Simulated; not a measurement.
This is a relaxation of cell and atoms with a PAW code on MoTe₂ on the sites of K2O (No. 12); the level of theory is r2SCAN+rVV10. The starting cell comes from a relaxation with PBEsol.

```yaml
crystal:
  lattice:
    - [3.7933233989, -2.2060334038, 0.0291941621]
    - [3.7933233989, 2.2060334038, 0.0291941621]
    - [-2.5924945665, 0.0, 9.0612568909]
  atoms:
    - { symbol: Te, position: [0.8794218317, 0.8794218317, 0.63943514] }
    - { symbol: Te, position: [0.7041876839, 0.7041876839, 0.1074684294] }
    - { symbol: Te, position: [0.2958123161, 0.2958123161, 0.8925315706] }
    - { symbol: Te, position: [0.1205781683, 0.1205781683, 0.36056486] }
    - { symbol: Mo, position: [0.3993500082, 0.3993500082, 0.1960129979] }
    - { symbol: Mo, position: [0.6006499918, 0.6006499918, 0.8039870021] }
kpoints:
  mp_grid: { grid: [6, 6, 4] }
hamiltonian:
  xc: r2scan
  dispersion: rvv10
scf:
  occupations: { method: fermi_dirac, width: 0.03 }
relax:
  f_tol: 0.01
  cell: {}
  max_steps: 120
```

The trajectory has 7 recorded frames, each with fractional positions and then forces in eV/Å along x, y and z. The last, and any step after a large change of cell, is solved on a basis re-selected at its cell; pressure is positive in compression.

Step 1: energy 0.0 meV/atom from step 1, largest force component 0.210 eV/Å, pressure +1.97 GPa; a = 4.388 Å, b = 4.388 Å, c = 9.425 Å, α = 103.38°, β = 103.38°, γ = 60.36°
```
Te 0.8794 0.8794 0.6394    -0.009   0.000  -0.210
Te 0.7042 0.7042 0.1075    -0.007   0.000  -0.032
Te 0.2958 0.2958 0.8925     0.007   0.000   0.032
Te 0.1206 0.1206 0.3606     0.009   0.000   0.210
Mo 0.3994 0.3994 0.1960     0.001   0.000  -0.096
Mo 0.6007 0.6007 0.8040    -0.001   0.000   0.096
```

Step 2: energy -0.4 meV/atom from step 1, largest force component 0.184 eV/Å, pressure -1.98 GPa; a = 4.444 Å, b = 4.444 Å, c = 9.656 Å, α = 103.25°, β = 103.25°, γ = 60.30°
```
Te 0.8787 0.8787 0.6392    -0.010   0.000   0.184
Te 0.7041 0.7041 0.1079     0.012   0.000  -0.051
Te 0.2959 0.2959 0.8921    -0.012   0.000   0.051
Te 0.1213 0.1213 0.3608     0.010   0.000  -0.184
Mo 0.3981 0.3981 0.1919    -0.012   0.000  -0.032
Mo 0.6019 0.6019 0.8081     0.012   0.000   0.032
```

Step 3: energy -4.7 meV/atom from step 1, largest force component 0.057 eV/Å, pressure -0.06 GPa; a = 4.406 Å, b = 4.406 Å, c = 9.614 Å, α = 103.16°, β = 103.16°, γ = 60.28°
```
Te 0.8788 0.8788 0.6404    -0.005   0.000   0.017
Te 0.7039 0.7039 0.1057    -0.009   0.000   0.057
Te 0.2961 0.2961 0.8943     0.009   0.000  -0.057
Te 0.1212 0.1212 0.3596     0.005   0.000  -0.017
Mo 0.3987 0.3987 0.1925    -0.006   0.000   0.039
Mo 0.6013 0.6013 0.8075     0.006   0.000  -0.039
```

Step 4: energy -4.8 meV/atom from step 1, largest force component 0.017 eV/Å, pressure +0.03 GPa; a = 4.404 Å, b = 4.404 Å, c = 9.614 Å, α = 103.22°, β = 103.22°, γ = 60.29°
```
Te 0.8795 0.8795 0.6404     0.002   0.000  -0.012
Te 0.7029 0.7029 0.1063     0.017   0.000  -0.012
Te 0.2971 0.2971 0.8937    -0.017   0.000   0.012
Te 0.1205 0.1205 0.3596    -0.002   0.000   0.012
Mo 0.3977 0.3977 0.1928     0.004   0.000  -0.001
Mo 0.6023 0.6023 0.8072    -0.004   0.000   0.001
```

Step 5: energy -4.8 meV/atom from step 1, largest force component 0.019 eV/Å, pressure -0.03 GPa; a = 4.401 Å, b = 4.401 Å, c = 9.629 Å, α = 103.15°, β = 103.15°, γ = 60.27°
```
Te 0.8791 0.8791 0.6403    -0.001   0.000  -0.001
Te 0.7034 0.7034 0.1059     0.000   0.000   0.007
Te 0.2966 0.2966 0.8941     0.000   0.000  -0.007
Te 0.1209 0.1209 0.3597     0.001   0.000   0.001
Mo 0.3984 0.3984 0.1930     0.000   0.000  -0.019
Mo 0.6016 0.6016 0.8070     0.000   0.000   0.019
```

Step 6: energy -4.8 meV/atom from step 1, largest force component 0.005 eV/Å, pressure +0.01 GPa; a = 4.401 Å, b = 4.401 Å, c = 9.629 Å, α = 103.16°, β = 103.16°, γ = 60.27°
```
Te 0.8790 0.8790 0.6404    -0.001   0.000   0.001
Te 0.7035 0.7035 0.1060     0.001   0.000  -0.001
Te 0.2965 0.2965 0.8940    -0.001   0.000   0.001
Te 0.1210 0.1210 0.3596     0.001   0.000  -0.001
Mo 0.3983 0.3983 0.1927    -0.001   0.000   0.005
Mo 0.6017 0.6017 0.8073     0.001   0.000  -0.005
```

Step 7: energy -4.9 meV/atom from step 1, largest force component 0.005 eV/Å, pressure +0.01 GPa; a = 4.401 Å, b = 4.401 Å, c = 9.629 Å, α = 103.16°, β = 103.16°, γ = 60.27°
```
Te 0.8790 0.8790 0.6404    -0.001   0.000   0.001
Te 0.7035 0.7035 0.1060     0.001   0.000   0.000
Te 0.2965 0.2965 0.8940    -0.001   0.000   0.000
Te 0.1210 0.1210 0.3596     0.001   0.000  -0.001
Mo 0.3983 0.3983 0.1927    -0.001   0.000   0.005
Mo 0.6017 0.6017 0.8073     0.001   0.000  -0.005
```

The walk took 6 steps and changed the volume by +2.8 %. The last SCF, on a fresh basis, lies 4.9 meV an atom below the first. At the end: it is monoclinic, C2/m (No. 12); conventional cell a = 7.613 Å, b = 4.419 Å, c = 9.629 Å, β = 105.3°, 26.05 Å³ an atom. Around Te lie 3 Mo at 2.97–2.98 Å; around Te lie 4 Mo at 2.67–2.77 Å and 3 Te at 3.21–3.23 Å; around Mo lie 7 Te at 2.67–2.98 Å.

Run as `dft run input.yaml --threads 2 --pin off --max-ram 20275MiB --backend cpu --events-out ev --progress --plain --runs-dir out`.

Question: It ran on 2 threads of AMD EPYC 7R13 Processor (Zen 3), with other jobs on the host, load about 1.6 per core. About how long did it take, and what peak of host memory did it reach?

Answer: About 120 s, with a peak of 1.3 GiB.

Note: simulated data, non-magnetic, for a generated structure that need not be the stable one.

Where bands overlap the cell is a metal at that level, and these k meshes limit energies, forces and stress. Overlaps of a few tenths of an eV in semilocal functionals can be an artefact that a hybrid or GW lifts.
